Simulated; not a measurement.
Two free-standing sheets computed with an electronic-structure code: WTe2 (2H monolayer, relaxed with r2SCAN, a = 3.560 Å); ZnBr2 (2H monolayer, relaxed with r2SCAN, a = 3.652 Å). These are one-electron levels of isolated sheets against the vacuum level; interface dipoles and quasiparticle corrections are left out. The cells were built from prototypes, so some may not be known phases; spin polarisation is off.

```csv
level,WTe2 valence top (eV),WTe2 conduction bottom (eV),ZnBr2 valence top (eV),ZnBr2 conduction bottom (eV)
PBE,-4.72,-3.70,-6.73,-4.05
r2SCAN,-4.85,-3.74,-7.11,-3.84
HSE06,-5.02,-3.60,-7.52,-3.67
PBE0,-5.34,-3.29,-7.89,-3.35
```

Problem. Work out the band offsets of the pair with HSE06.

Solution. Valence offset: -5.02 − (-7.52) = 2.50 eV, with WTe2 on top. Conduction offset: |-3.60 − (-3.67)| = 0.07 eV, with ZnBr2 lower.

Problem. Which type of alignment is that, and where do carriers collect?

Solution. Type II: holes collect in WTe2 and electrons in ZnBr2, across an interlayer gap of -3.67 − (-5.02) = 1.35 eV. One offset is under 0.1 eV, so the type isn't safe. All levels in the table give this type.

Problem. What is the lattice mismatch?

Solution. (3.652 − 3.560)/3.560 = +2.6 %, so a stack forms a moiré pattern or strains both layers.

Problem. Do the edges of WTe2 straddle the water redox levels at pH 0, −4.44 and −5.67 eV?

Solution. The conduction bottom, -3.60 eV, lies 0.84 eV above H⁺/H₂, and the valence top, -5.02 eV, 0.65 eV above O₂/H₂O: no.

Spin-orbit coupling is left out, which matters wherever the heavy atoms make up the band edges.

The meshes of the hybrids are coarse, so their gaps aren't converged to the digits shown.

For some runs the program warns that the potential is rough where the density is thin, which bears on empty states near the vacuum.

Time and hardware: 12 timed runs behind this (inputs of 3 atoms) took 9.7 s to 2.4 min of wall time each (median 23 s), on 2 to 4 threads of AMD EPYC 7R13 (Zen 3) or Arm Neoverse N1, plus one NVIDIA H100 GPU for 4 of the runs. Among them: PBE band structure (2 runs), 9.9 to 10 s each on 2 to 4 threads; PBE0 single point (2 runs), 28 s to 2.4 min each on 2 to 4 threads, plus one NVIDIA H100 GPU for one of the runs. Each time covers all that its run computed. The hosts were shared, so the times are rough. The program was a development build.
